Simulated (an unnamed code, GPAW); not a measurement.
## A script for HfSeS (PBE in single-zeta orbitals)

These are simulated results from GPAW 26.7.0, not measurements. The cell was built from a prototype and was relaxed with r2SCAN in plane waves (unnamed code). It may be hypothetical. It is a single sheet, repeated along a and b, with vacuum along c. All runs are without spin polarisation.

In-plane lattice: a = 3.710 Å, b = 3.710 Å, γ = 120.0°; thickness between the outer nuclei 2.98 Å. Around Hf lie 3 S at 2.55 Å and 3 Se at 2.67 Å; around S lie 3 Hf at 2.55 Å; around Se lie 3 Hf at 2.67 Å.

The basis is minimal: single zeta, one radial function for each shell that the log's basis lists. It describes the filled bands fairly and the empty ones poorly.

run.py reads:

```python
import json
from ase import Atoms
from gpaw import GPAW, PW, FermiDirac

atoms = Atoms(['Hf', 'S', 'Se'],
              cell=[[3.71028046, 0.0, 0.0], [-1.85514023, 3.21319713, 0.0], [0.0, 0.0, 30.61882559]],
              scaled_positions=[[0.0, 0.0, 0.296360953], [0.333333333, 0.666666667, 0.341397839], [0.666666667, 0.333333333, 0.244051646]],
              pbc=True)
calc = GPAW(mode='lcao', basis='sz(dzp)', h=0.2, xc='PBE', kpts={'size': (6, 6, 1), 'gamma': True},
            occupations=FermiDirac(0.02), maxiter=100, legacy_gpaw=True, txt='gpaw.txt')
atoms.calc = calc
res = {'energy': atoms.get_potential_energy(force_consistent=True)}
res['electrons'] = calc.get_number_of_electrons()
res['k'] = calc.get_ibz_k_points().tolist()
res['levels'] = [calc.get_eigenvalues(kpt=i).tolist() for i in range(len(res['k']))]
points = [[0.0, 0.0, 0.0], [0.5, 0.0, 0.0], [0.333333, 0.333333, 0.0], [0.0, 0.5, 0.0]]
bands = calc.fixed_density(kpts=points, symmetry='off', txt='bands.txt')
res['points'] = [bands.get_eigenvalues(kpt=i).tolist() for i in range(len(points))]
json.dump(res, open('results.json', 'w'))
print('free energy (eV):', round(res['energy'], 5))
```

Command: `python run.py`.

The log gpaw.txt, trimmed of paths, versions and times, then the last line on the terminal. An iter line gives the energy in eV and the logarithms of the changes of orbitals (plane waves alone) and density (c: converged):

```
___ ___ ___ _ _ _
 |   |   |_  | | | |

 | | | | | . | | | |

 |__ |  _|___|_____|  26.7.0
 |___|_|

Input parameters:
  basis: sz(dzp)
  h: 0.2
  kpts: {gamma: True,
         size: (6, 6, 1)}
  maxiter: 100
  mode: lcao
  occupations: {fixmagmom: False,
                name: fermi-dirac,
                width: 0.02}
  xc: PBE

System changes: positions, numbers, cell, pbc, initial_charges, initial_magmoms

Initialize ...

species:
  Hf:
    name:    Hafnium
    Z:       72.0
    valence: 12
    core:    60
    charge:  0.0  # [|e|]
    compensation charges:
      type: gauss
      rc: 0.41  # [Å]
      lmax: 2
    cutoffs:
      filter: 2.36  # [Å]
      core: 4.02  # [Å]
    projectors
    | kind |    occ | energy [eV] | rcut [Å] |

    |------|--------|-------------|----------|

    |   5s |  2.000 |     -66.831 |    1.397 |

    |   6s |  2.000 |      -5.097 |    1.397 |

    |   5p |  6.000 |     -35.599 |    1.307 |

    |   6p |  0.000 |      -1.401 |    1.307 |

    |   5d |  2.000 |      -2.699 |    1.334 |

    |    d |        |      24.513 |    1.334 |

    LCAO basis set for Hf:
      Name: sz(dzp)
      Number of radial functions: 5
      Number of spherical harmonics: 13
        l=0, rc=3.5625 Bohr: 5s-sz confined orbital
        l=0, rc=9.5469 Bohr: 6s-sz confined orbital
        l=1, rc=4.3125 Bohr: 5p-sz confined orbital
        l=1, rc=13.4375 Bohr: 6p-sz confined orbital
        l=2, rc=8.5000 Bohr: 5d-sz confined orbital
      Number of RI-basis functions 0

  S:
    name:    Sulfur
    Z:       16.0
    valence: 6
    core:    10
    charge:  0.0  # [|e|]
    compensation charges:
      type: gauss
      rc: 0.24  # [Å]
      lmax: 2
    cutoffs:
      filter: 1.77  # [Å]
      core: 1.66  # [Å]
    projectors
    | kind |    occ | energy [eV] | rcut [Å] |

    |------|--------|-------------|----------|

    |   3s |  2.000 |     -17.254 |    0.974 |

    |   3p |  4.000 |      -7.008 |    0.979 |

    |    s |        |       9.957 |    0.974 |

    |    p |        |      20.203 |    0.979 |

    |    d |        |       0.000 |    0.900 |

    LCAO basis set for S:
      Name: sz(dzp)
      Number of radial functions: 2
      Number of spherical harmonics: 4
        l=0, rc=5.5156 Bohr: 3s-sz confined orbital
        l=1, rc=6.9375 Bohr: 3p-sz confined orbital
      Number of RI-basis functions 0

  Se:
    name:    Selenium
    Z:       34.0
    valence: 6
    core:    28
    charge:  0.0  # [|e|]
    compensation charges:
      type: gauss
      rc: 0.27  # [Å]
      lmax: 2
    cutoffs:
      filter: 1.77  # [Å]
      core: 2.67  # [Å]
    projectors
    | kind |    occ | energy [eV] | rcut [Å] |

    |------|--------|-------------|----------|

    |   4s |  2.000 |     -17.277 |    0.847 |

    |   4p |  4.000 |      -6.512 |    1.005 |

    |    s |        |       9.935 |    0.847 |

    |    p |        |      20.699 |    1.005 |

    |    d |        |       0.000 |    0.847 |

    LCAO basis set for Se:
      Name: sz(dzp)
      Number of radial functions: 2
      Number of spherical harmonics: 4
        l=0, rc=5.7344 Bohr: 4s-sz confined orbital
        l=1, rc=7.2656 Bohr: 4p-sz confined orbital
      Number of RI-basis functions 0

Reference energy: -486847.267303  # eV

Spin-paired calculation

Convergence criteria:
 Maximum [total energy] change in last 3 cyles: 0.0005 eV / valence electron
 Maximum integral of absolute [dens]ity change: 0.0001 electrons / valence electron
 Maximum integral of absolute [eigenst]ate change: 4e-08 eV^2 / valence electron
 Maximum number of scf [iter]ations: 100
 (Square brackets indicate name in SCF output, whereas a 'c' in
 the SCF output indicates the quantity has converged.)

Symmetries present (total): 2

  ( 1  0  0)  (-1  0  0)
  ( 0  1  0)  ( 1  1  0)
  ( 0  0  1)  ( 0  0  1)

36 k-points: 6 x 6 x 1 Monkhorst-Pack grid + [1/12,1/12,0.000000]
13 k-points in the irreducible part of the Brillouin zone
       k-points in crystal coordinates                weights
   0:     0.00000000    0.00000000    0.00000000          1/36
   1:     0.00000000    0.16666667    0.00000000          2/36
   2:     0.00000000    0.33333333    0.00000000          2/36
   3:     0.00000000    0.50000000    0.00000000          1/36
   4:     0.16666667    0.00000000    0.00000000          4/36
   5:     0.16666667    0.16666667    0.00000000          4/36
   6:     0.16666667    0.50000000    0.00000000          4/36
   7:     0.33333333   -0.16666667    0.00000000          2/36
   8:     0.33333333    0.00000000    0.00000000          4/36
   9:     0.33333333    0.33333333    0.00000000          2/36
          ...
  12:     0.50000000    0.50000000    0.00000000          2/36

Wave functions: LCAO
  Diagonalizer: Serial LAPACK
  Atomic Correction: dense with blas
  Data-type: complex

Occupation numbers: Fermi-Dirac:
  width: 0.0200  # eV

Eigensolver
   LCAO using direct dense diagonalizer

Densities:
  Coarse grid: 16*16*152 grid
  Fine grid: 32*32*304 grid
  Total Charge: 0.000000

Density mixing:
  Method: separate
  Backend: msr1
  Linear mixing parameter: 0.05
  old densities: 10
  Width of damping distribution: 1.1
  Damping of long wavelength oscillations: 20

Hamiltonian:
  XC and Coulomb potentials evaluated on a 32*32*304 grid
  Using the PBE Exchange-Correlation functional
  Interpolation: tri-quintic (5. degree polynomial)
  Poisson solver: FastPoissonSolver using
    Stencil: 8*3+1=25 point O(h^6) finite-difference Laplacian
    FFT axes: [np.int64(0), np.int64(1), np.int64(2)]
    FST axes: []

XC parameters: PBE with 2 nearest neighbor stencil

Total number of cores used: 1

Number of atoms: 3
Number of atomic orbitals: 21
Number of bands in calculation: 19
Number of valence electrons: 24
Bands to converge: occupied
Positions:
   0 Hf     0.000000    0.000000    9.074224    ( 0.0000,  0.0000,  0.0000)
   1 S     -0.000000    2.142131   10.453201    ( 0.0000,  0.0000,  0.0000)
   2 Se     1.855140    1.071066    7.472575    ( 0.0000,  0.0000,  0.0000)

Unit cell:
           periodic     x           y           z      points  spacing
  1. axis:    yes    3.710280    0.000000    0.000000    16     0.2008
  2. axis:    yes   -1.855140    3.213197    0.000000    16     0.2008
  3. axis:    yes    0.000000    0.000000   30.618826   152     0.2014

  Lengths:   3.710280   3.710280  30.618826
  Angles:   90.000000  90.000000 120.000000

Effective grid spacing dv^(1/3) = 0.2109

iter:   1   -17.882774        c
iter:   2   -17.670307        c -1.16
iter:   3   -17.201497        c -1.21
iter:   4   -17.239133        c -1.66
iter:   5   -17.192903        c -1.77
iter:   6   -17.184092        c -2.13
iter:   7   -17.183976c       c -2.90
iter:   8   -17.183842c       c -3.04
iter:   9   -17.183840c       c -3.94
iter:  10   -17.183839c       c -4.13c

Converged after 10 iterations.

Energy contributions relative to reference atoms: (reference = -486847.267303)

Kinetic:         +3.484702
Potential:       -5.878440
External:        +0.000000
XC:             -14.979508
Entropy (-ST):   -0.000000
Local:           +0.189406
SIC:             +0.000000
--------------------------
Free energy:    -17.183839
Extrapolated:   -17.183839

Showing only first 2 kpts
 Kpt  Band  Eigenvalues  Occupancy
  0    10     -4.50221    2.00000
  0    11     -4.50144    2.00000
  0    12     -3.03929    0.00000
  0    13     -3.03886    0.00000

  1    10     -5.21266    2.00000
  1    11     -5.01061    2.00000
  1    12     -3.00919    0.00000
  1    13     -2.25144    0.00000

Fermi level: -3.92455

Gap: 1.038 eV
Transition (v -> c):
  (s=0, k=0, n=11, [0.00, 0.00, 0.00]) -> (s=0, k=12, n=12, [0.50, 0.50, 0.00])
Direct/indirect transitions are different
Direct gap: 1.462 eV
Transition at: (s=0, k=0, n=11, [0.00, 0.00, 0.00])

free energy (eV): -17.18384
```

The gap in the log is over the mesh alone; results.json adds the listed points. PBE in single-zeta orbitals gives a gap of 1.04 eV. On the same cell, plane-wave PBE (unnamed code, 12×12×1 k points and the special points) gives a gap of 0.90 eV and r2SCAN a gap of 1.23 eV; on shared hosts these took about 13 and 29 core-seconds on the 3-atom cell. Spin-orbit coupling, left out in all these runs, can cut or reorder the gap by tenths of an eV, up to about 1 eV with Pb or Bi.

Spin-orbit coupling is left out, which matters wherever the heavy atoms make up the band edges.
